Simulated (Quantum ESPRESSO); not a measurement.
## GaP (F-43m): tuning a phonon run for speed

Wanted: the cheapest sound settings for the phonons of GaP (F-43m).

Method: DFT LDA, scalar-relativistic, plane waves, PseudoDojo norm-conserving pseudopotentials, in Quantum ESPRESSO 7.5.

Most raw output is cut from this account.

## (1) Set-up

Symmetry: F-43m, No. 216, cubic system. The conventional cell has a = 5.451 Å, b = 5.451 Å, c = 5.451 Å, α = 90.00°, β = 90.00°, γ = 90.00°. Nearest to Ga lie 4 P at 2.36 Å. Nearest to P lie 4 Ga at 2.36 Å. Farther neighbours are not listed.

## (2) A first look

Before anything dear is run, a loose run with smearing shows whether this is a metal and how far the cell is from rest.

probe.in reads:

```
 &control
    calculation='scf',
    prefix='x',
    outdir='./tmp',
    pseudo_dir='./pseudo',
    tprnfor=.true.,
    tstress=.true.,
    verbosity='high',
 /
 &system
    ibrav=2,
    celldm(1)=10.29995224,
    nat=2,
    ntyp=2,
    ecutwfc=80.0,
    occupations='smearing',
    smearing='gaussian',
    degauss=0.01,
 /
 &electrons
    conv_thr=1.0d-07,
    mixing_beta=0.7,
    electron_maxstep=100,
 /
ATOMIC_SPECIES
 Ga     69.7230  Ga.upf
 P      30.9738  P.upf
ATOMIC_POSITIONS crystal
 Ga     0.000000000   0.000000000   0.000000000
 P      0.250000000   0.250000000   0.250000000
K_POINTS automatic
 6 6 6 0 0 0
```

Run with:

```sh
OMP_NUM_THREADS=1 mpirun -n 32 pw.x -nk 16 -in probe.in > probe.out
```

It took 2 s on 32 MPI ranks of Arm Neoverse N1, host not shared.

Read from the output:

| Property | Result |
| --- | --- |
| volume per atom | 20.24 Å³ |
| pressure | -2.91 GPa |
| gap on the k-mesh | 1.498 eV |

A gap of 1.5 eV opens on this mesh, so the crystal is taken as an insulator; the start stands at -2.9 GPa.

## (3) Relaxation

The relaxation runs at a cutoff a fifth above that of the response, since stress converges more slowly with the basis than frequencies do. Forces and stress are brought to rest with tight thresholds.

relax.in reads:

```
 &control
    calculation='vc-relax',
    prefix='x',
    outdir='./tmp',
    pseudo_dir='./pseudo',
    tprnfor=.true.,
    tstress=.true.,
    forc_conv_thr=2.0d-05,
    etot_conv_thr=1.0d-07,
    nstep=40,
 /
 &system
    ibrav=2,
    celldm(1)=10.29995224,
    nat=2,
    ntyp=2,
    ecutwfc=96,
    occupations='fixed',
    nbnd=11,
 /
 &electrons
    conv_thr=1.0d-11,
    mixing_beta=0.7,
    electron_maxstep=100,
 /
 &ions
 /
 &cell
    press_conv_thr=0.2,
 /
ATOMIC_SPECIES
 Ga     69.7230  Ga.upf
 P      30.9738  P.upf
ATOMIC_POSITIONS crystal
 Ga     0.000000000   0.000000000   0.000000000
 P      0.250000000   0.250000000   0.250000000
K_POINTS automatic
 8 8 8 0 0 0
```

Run with:

```sh
OMP_NUM_THREADS=1 mpirun -n 32 pw.x -nk 16 -in relax.in > relax.out
```

Run time: 13 s. Hardware: 32 MPI ranks; 6.8 min of CPU time.

Step by step:

| step | energy less that of the first step (eV) | largest force (eV/Å) | pressure (GPa) | volume (Å³) |
| --- | --- | --- | --- | --- |
| 1 | 0.0000 | 0.0000 | -2.91 | 40.48 |
| 2 | -0.0087 | 0.0000 | -1.73 | 39.88 |
| 3 | -0.0130 | 0.0000 | 0.11 | 39.04 |
| 4 | -0.0130 | 0.0000 | 0.00 | 39.09 |
| 5 | -0.0130 | 0.0000 | 0.00 | 39.09 |
| 6 | -0.0130 | 0.0000 | 0.00 | 39.09 |

| conventional cell, symmetrised | before | after | change |
| --- | --- | --- | --- |
| a (Å) | 5.451 | 5.387 | -1.2 % |
| b (Å) | 5.451 | 5.387 | -1.2 % |
| c (Å) | 5.451 | 5.387 | -1.2 % |
| volume (Å³/atom) | 20.24 | 19.55 | -3.4 % |

The relaxed structure:

```
CELL_PARAMETERS angstrom
-2.69373 0.00000 2.69373
0.00000 2.69373 2.69373
-2.69373 2.69373 0.00000
ATOMIC_POSITIONS crystal
Ga 0.00000 0.00000 0.00000
P 0.25000 0.25000 0.25000
```

The last row of the table of steps is pw.x's closing run on a basis chosen anew for the final cell, so its energy can jump.

This step gave:

```
volume per atom   : 19.55 Å³
pressure          : -0.002 GPa
gap on the k-mesh : 1.438 eV
```

The volume changes by -3.4 % from the cell with which this run began.

## (4) Ground state

The response is built on this ground state, so it is converged far tighter than an energy would need. With a gap, occupations are fixed, which also allows the response to an electric field.

scf.in reads:

```
 &control
    calculation='scf',
    prefix='x',
    outdir='./tmp',
    pseudo_dir='./pseudo',
    tprnfor=.true.,
    tstress=.true.,
 /
 &system
    ibrav=2,
    celldm(1)=10.18082769,
    nat=2,
    ntyp=2,
    ecutwfc=80.0,
    occupations='fixed',
    nbnd=11,
 /
 &electrons
    conv_thr=1.0d-12,
    mixing_beta=0.7,
    electron_maxstep=100,
 /
ATOMIC_SPECIES
 Ga     69.7230  Ga.upf
 P      30.9738  P.upf
ATOMIC_POSITIONS crystal
 Ga     0.000000000   0.000000000   0.000000000
 P      0.250000000   0.250000000   0.250000000
K_POINTS automatic
 8 8 8 0 0 0
```

Run with:

```sh
OMP_NUM_THREADS=1 mpirun -n 32 pw.x -nk 16 -in scf.in > scf.out
```

Elapsed: 3.4 s, on 32 MPI ranks.

Read from the output:

* pressure: -0.02900 GPa

The cell stands at -0.029 GPa, close enough for phonons.

## (5) Self-consistent run for the response, 32 ranks, 16 pools

Pools split the k-points with little communication; ranks inside a pool split plane waves and need many exchanges.

scf.in is that of step 4.

Wall time 3.4 s (32 MPI ranks); 1.7 min of CPU time.

## (6) Linear response at Γ, 32 ranks, 16 pools

ph.in reads:

```
phonons
 &inputph
    prefix='x',
    outdir='./tmp',
    fildyn='s.dyn',
    tr2_ph=1.0d-18,
    epsil=.true.,
 /
0.000000000000 0.000000000000 0.000000000000
```

Run with:

```sh
OMP_NUM_THREADS=1 mpirun -n 32 ph.x -nk 16 -in ph.in > ph.out
```

Elapsed: 59 s, on 32 MPI ranks.

This step gave:

| Property | Result |
| --- | --- |
| miss of the charge sum rule | 0.1196 e |
| largest acoustic frequency at the zone centre before the sum rule | 1.26 cm⁻¹ |
| highest optical zone-centre mode (no LO-TO term) | 365.2 cm⁻¹ |
| lowest optical zone-centre mode | 365.2 cm⁻¹ |
| mean high-frequency dielectric constant | 11.59 |
| largest Born charge in size (third of the trace) | 2.161 e |

Optical modes; normalised displacements of the dynamical-matrix file. Modes at Γ, with each element's share of the kinetic energy:

```csv
mode,frequency (cm⁻¹),symmetry,Ga %,P %
1,365.2,T2,31,69
2,365.2,T2,31,69
3,365.2,T2,31,69
```

Displacements in mode 3 (365.2 cm⁻¹), the largest set to 1:
```
Ga1 -0.43 -0.20 -0.44
P2   0.97  0.46  1.00
```

Born charge (rows field, columns displacement), before the sum rule (e), principal values of the symmetric part by kind of site:

| atom | atoms with these values | low | middle | high | mean |
| --- | --- | --- | --- | --- | --- |
| Ga1 | 1 | 2.04 | 2.04 | 2.04 | 2.04 |
| P2 | 1 | -2.16 | -2.16 | -2.16 | -2.16 |

In full for Ga1:

```
2.04 0.00 0.00
0.00 2.04 0.00
0.00 0.00 2.04
```

High-frequency dielectric tensor:

```
11.59  0.00  0.00
 0.00 11.59  0.00
 0.00  0.00 11.59
```

The highest optical mode without the LO-TO term lies at 365.2 cm⁻¹; 25 response iterations.

## (7) Ground state, 32 ranks, 1 pool

scf.in is that of step 5.

Run with:

```sh
OMP_NUM_THREADS=1 mpirun -n 32 pw.x -nk 1 -in scf.in > scf.out
```

The job ended after 4.7 s (32 MPI ranks; 2.4 min of CPU time).

## (8) Linear response at Γ, 32 ranks, 1 pool

It starts from a fresh copy of the ground state of step 7.

ph.in is that of step 6.

Run with:

```sh
OMP_NUM_THREADS=1 mpirun -n 32 ph.x -nk 1 -in ph.in > ph.out
```

The job ended after 2 min (32 MPI ranks).

The highest optical mode without the LO-TO term lies at 365.2 cm⁻¹, +0.0 from the run before; 25 response iterations.

## (9) Ground state, 16 ranks, 16 pools

scf.in is that of step 7.

Run with:

```sh
OMP_NUM_THREADS=1 mpirun -n 16 pw.x -nk 16 -in scf.in > scf.out
```

Run time: 5.1 s. Hardware: 16 MPI ranks.

## (10) Linear response at Γ, 16 ranks, 16 pools

It starts from a fresh copy of the ground state of step 9.

ph.in is that of step 8.

Run with:

```sh
OMP_NUM_THREADS=1 mpirun -n 16 ph.x -nk 16 -in ph.in > ph.out
```

Elapsed: 1.7 min, on 16 MPI ranks.

The highest optical mode without the LO-TO term lies at 365.2 cm⁻¹, +0.0 from the run before; 25 response iterations.

## (11) Ground state, 16 ranks, 1 pool

scf.in is that of step 9.

Run with:

```sh
OMP_NUM_THREADS=1 mpirun -n 16 pw.x -nk 1 -in scf.in > scf.out
```

Wall time 5.1 s (16 MPI ranks); 80 s of CPU time.

## (12) Linear response at Γ, 16 ranks, 1 pool

It starts from a fresh copy of the ground state of step 11.

ph.in is that of step 10.

Run with:

```sh
OMP_NUM_THREADS=1 mpirun -n 16 ph.x -nk 1 -in ph.in > ph.out
```

The job ended after 2.1 min (16 MPI ranks; 33 min of CPU time).

The highest optical mode without the LO-TO term lies at 365.2 cm⁻¹, +0.0 from the run before; 25 response iterations.

## (13) Ground state, 8 ranks, 8 pools

scf.in is that of step 11.

Run with:

```sh
OMP_NUM_THREADS=1 mpirun -n 8 pw.x -nk 8 -in scf.in > scf.out
```

Run time: 8.2 s. Hardware: 8 MPI ranks.

## (14) Zone-centre response, 8 ranks, 8 pools

It starts from a fresh copy of the ground state of step 13.

ph.in is that of step 12.

Run with:

```sh
OMP_NUM_THREADS=1 mpirun -n 8 ph.x -nk 8 -in ph.in > ph.out
```

The job ended after 3.2 min (8 MPI ranks).

The highest optical mode without the LO-TO term lies at 365.2 cm⁻¹, +0.0 from the run before; 25 response iterations.

## (15) Ground state, 8 ranks, 1 pool

scf.in is that of step 13.

Run with:

```sh
OMP_NUM_THREADS=1 mpirun -n 8 pw.x -nk 1 -in scf.in > scf.out
```

Run time: 8.5 s. Hardware: 8 MPI ranks.

## (16) Linear response at Γ, 8 ranks, 1 pool

It starts from a fresh copy of the ground state of step 15.

ph.in is that of step 14.

Run with:

```sh
OMP_NUM_THREADS=1 mpirun -n 8 ph.x -nk 1 -in ph.in > ph.out
```

The job ended after 3.6 min (8 MPI ranks).

The highest optical mode without the LO-TO term lies at 365.2 cm⁻¹, +0.0 from the run before; 25 response iterations.

## (17) Ground state, 4 ranks, 4 pools

scf.in is that of step 15.

Run with:

```sh
OMP_NUM_THREADS=1 mpirun -n 4 pw.x -nk 4 -in scf.in > scf.out
```

Run time: 15 s. Hardware: 4 MPI ranks; 59 s of CPU time.

## (18) Zone-centre response, 4 ranks, 4 pools

It starts from a fresh copy of the ground state of step 17.

ph.in is that of step 16.

Run with:

```sh
OMP_NUM_THREADS=1 mpirun -n 4 ph.x -nk 4 -in ph.in > ph.out
```

Elapsed: 6.1 min, on 4 MPI ranks.

The highest optical mode without the LO-TO term lies at 365.2 cm⁻¹, +0.0 from the run before; 25 response iterations.

## (19) Self-consistent run for the response, 4 ranks, 1 pool

scf.in is that of step 17.

Run with:

```sh
OMP_NUM_THREADS=1 mpirun -n 4 pw.x -nk 1 -in scf.in > scf.out
```

Wall time 15 s (4 MPI ranks).

## (20) Zone-centre response, 4 ranks, 1 pool

It starts from a fresh copy of the ground state of step 19.

ph.in is that of step 18.

Run with:

```sh
OMP_NUM_THREADS=1 mpirun -n 4 ph.x -nk 1 -in ph.in > ph.out
```

It took 6.5 min on 4 MPI ranks.

The highest optical mode without the LO-TO term lies at 365.2 cm⁻¹, +0.0 from the run before; 25 response iterations.

## (21) Self-consistent run for the response, 2 ranks, 2 pools

scf.in is that of step 19.

Run with:

```sh
OMP_NUM_THREADS=1 mpirun -n 2 pw.x -nk 2 -in scf.in > scf.out
```

Wall time 26 s (2 MPI ranks); 53 s of CPU time.

## (22) Linear response at Γ, 2 ranks, 2 pools

It starts from a fresh copy of the ground state of step 21.

ph.in is that of step 20.

Run with:

```sh
OMP_NUM_THREADS=1 mpirun -n 2 ph.x -nk 2 -in ph.in > ph.out
```

It took 11 min on 2 MPI ranks.

The highest optical mode without the LO-TO term lies at 365.2 cm⁻¹, +0.0 from the run before; 25 response iterations.

## (23) Ground state, 2 ranks, 1 pool

scf.in is that of step 21.

Run with:

```sh
OMP_NUM_THREADS=1 mpirun -n 2 pw.x -nk 1 -in scf.in > scf.out
```

Wall time 27 s (2 MPI ranks); 53 s of CPU time.

## (24) Linear response at Γ, 2 ranks, 1 pool

It starts from a fresh copy of the ground state of step 23.

ph.in is that of step 22.

Run with:

```sh
OMP_NUM_THREADS=1 mpirun -n 2 ph.x -nk 1 -in ph.in > ph.out
```

It took 12 min on 2 MPI ranks; 24 min of CPU time.

The highest optical mode without the LO-TO term lies at 365.2 cm⁻¹, +0.0 from the run before; 25 response iterations.

## (25) Ground state, 1 rank, 1 pool

scf.in is that of step 23.

Run with:

```sh
OMP_NUM_THREADS=1 pw.x -in scf.in > scf.out
```

Elapsed: 49 s, on 1 thread.

## (26) Zone-centre response, 1 rank, 1 pool

It starts from a fresh copy of the ground state of step 25.

ph.in is that of step 24.

Run with:

```sh
OMP_NUM_THREADS=1 ph.x -in ph.in > ph.out
```

Run time: 14 min. Hardware: 1 thread.

The run was cut off at its time limit.

## (27) Self-consistent run for the response, nosym

scf.in, as its differences from that of step 25:

```diff
@@ -16,2 +16,3 @@
     nbnd=11,
+    nosym=.true.,
  /
```

Run with:

```sh
OMP_NUM_THREADS=1 mpirun -n 32 pw.x -nk 16 -in scf.in > scf.out
```

Elapsed: 20 s, on 32 MPI ranks.

## (28) Linear response at Γ, nosym

It starts from a fresh copy of the ground state of step 27.

ph.in is that of step 26.

Run with:

```sh
OMP_NUM_THREADS=1 mpirun -n 32 ph.x -nk 32 -in ph.in > ph.out
```

Run time: 6.9 min. Hardware: 32 MPI ranks; 3.7 h of CPU time.

The highest optical mode without the LO-TO term lies at 365.2 cm⁻¹, +0.0 from the run before; 59 response iterations.

## (29) Self-consistent run for the response, cg

scf.in, as its differences from that of step 27:

```diff
@@ -16,3 +16,2 @@
     nbnd=11,
-    nosym=.true.,
  /
@@ -22,2 +21,3 @@
     electron_maxstep=100,
+    diagonalization='cg',
  /
```

Run with:

```sh
OMP_NUM_THREADS=1 mpirun -n 32 pw.x -nk 16 -in scf.in > scf.out
```

It took 13 s on 32 MPI ranks; 6.9 min of CPU time.

## (30) Linear response at Γ, cg

It starts from a fresh copy of the ground state of step 29.

ph.in is that of step 28.

Run with:

```sh
OMP_NUM_THREADS=1 mpirun -n 32 ph.x -nk 16 -in ph.in > ph.out
```

Run time: 59 s. Hardware: 32 MPI ranks; 32 min of CPU time.

The highest optical mode without the LO-TO term lies at 365.2 cm⁻¹, +0.0 from the run before; 25 response iterations.

## (31) Self-consistent run for the response, paro

scf.in, as its differences from that of step 29:

```diff
@@ -21,3 +21,3 @@
     electron_maxstep=100,
-    diagonalization='cg',
+    diagonalization='paro',
  /
```

Run with:

```sh
OMP_NUM_THREADS=1 mpirun -n 32 pw.x -nk 16 -in scf.in > scf.out
```

It took 4.8 s on 32 MPI ranks; 2.5 min of CPU time.

## (32) Linear response at Γ, paro

It starts from a fresh copy of the ground state of step 31.

ph.in is that of step 30.

Run with:

```sh
OMP_NUM_THREADS=1 mpirun -n 32 ph.x -nk 16 -in ph.in > ph.out
```

It took 59 s on 32 MPI ranks; 31 min of CPU time.

The highest optical mode without the LO-TO term lies at 365.2 cm⁻¹, -0.0 from the run before; 25 response iterations.

## (33) Self-consistent run for the response, ndim4

scf.in, as its differences from that of step 31:

```diff
@@ -21,3 +21,3 @@
     electron_maxstep=100,
-    diagonalization='paro',
+    diago_david_ndim=4,
  /
```

Run with:

```sh
OMP_NUM_THREADS=1 mpirun -n 32 pw.x -nk 16 -in scf.in > scf.out
```

Elapsed: 2.8 s, on 32 MPI ranks; 86 s of CPU time.

## (34) Linear response at Γ, ndim4

It starts from a fresh copy of the ground state of step 33.

ph.in is that of step 32.

Run with:

```sh
OMP_NUM_THREADS=1 mpirun -n 32 ph.x -nk 16 -in ph.in > ph.out
```

Run time: 59 s. Hardware: 32 MPI ranks; 32 min of CPU time.

The highest optical mode without the LO-TO term lies at 365.2 cm⁻¹, +0.0 from the run before; 25 response iterations.

## (35) Ground state, nmix2

scf.in, as its differences from that of step 33:

```diff
@@ -21,3 +21,2 @@
     electron_maxstep=100,
-    diago_david_ndim=4,
  /
```

Run with:

```sh
OMP_NUM_THREADS=1 mpirun -n 32 pw.x -nk 16 -in scf.in > scf.out
```

It took 3.4 s on 32 MPI ranks.

## (36) Zone-centre response, nmix2

It starts from a fresh copy of the ground state of step 35.

ph.in, as its differences from that of step 34:

```diff
@@ -7,2 +7,3 @@
     epsil=.true.,
+    nmix_ph=2,
  /
```

Run with:

```sh
OMP_NUM_THREADS=1 mpirun -n 32 ph.x -nk 16 -in ph.in > ph.out
```

Wall time 68 s (32 MPI ranks); 36 min of CPU time.

The highest optical mode without the LO-TO term lies at 365.2 cm⁻¹, +0.0 from the run before; 29 response iterations.

(Part 1 of 2 ends here.)

[Host names and launcher messages were left out of these logs when they were recorded.]

[Logs are printed without paths, hosts, clocks, repeated set-up lines and the standing remarks that a program may print on its own settings, such as how far it seeks lower states.]

[Hosts, paths, dates, database ids (printed as entryN), source tags and the programs' standing remarks are cut or masked in the printed files.]
